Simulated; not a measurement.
# Si, bcc: geometry optimisation

The calculation used DFT, LDA (PW92), plane waves (420 eV) with PAW, scalar-relativistic. The PAW files were generated under PBE, with cores re-solved for the functional.

k-point mesh 14×14×14, Fermi-Dirac smearing 0.1 eV, no spin polarisation. Cell and atoms relax.

Starting structure:

```
CELL_PARAMETERS angstrom
-1.55415 1.55415 1.55415
1.55415 -1.55415 1.55415
1.55415 1.55415 -1.55415
ATOMIC_POSITIONS crystal
Si 0.00000 0.00000 0.00000
```

Task: What cell does the relaxation end in?

Result: Im-3m with a = 3.043 Å; 14.09 Å³ per atom against 15.02 at the start (-6.1 %).

Task: How much energy does the relaxation gain?

Result: 17.4 meV per atom.

Path of the relaxation (the plane waves are chosen anew near the end, which can shift the energy a little):

```tsv
step	E − E(final) (meV/atom)	V (Å³/atom)	P (GPa)	max force (eV/Å)
0	17.38	15.015	-5.67	0.000
1	0.29	14.230	-0.98	0.000
2	-0.17	14.077	0.12	0.000
3	-0.17	14.094	0.00	0.000
4	0.00	14.094	-0.03	0.000
```

Time and hardware: the run behind this took 1.9 s of wall time on 2 threads (processor not recorded). The program was a development build.
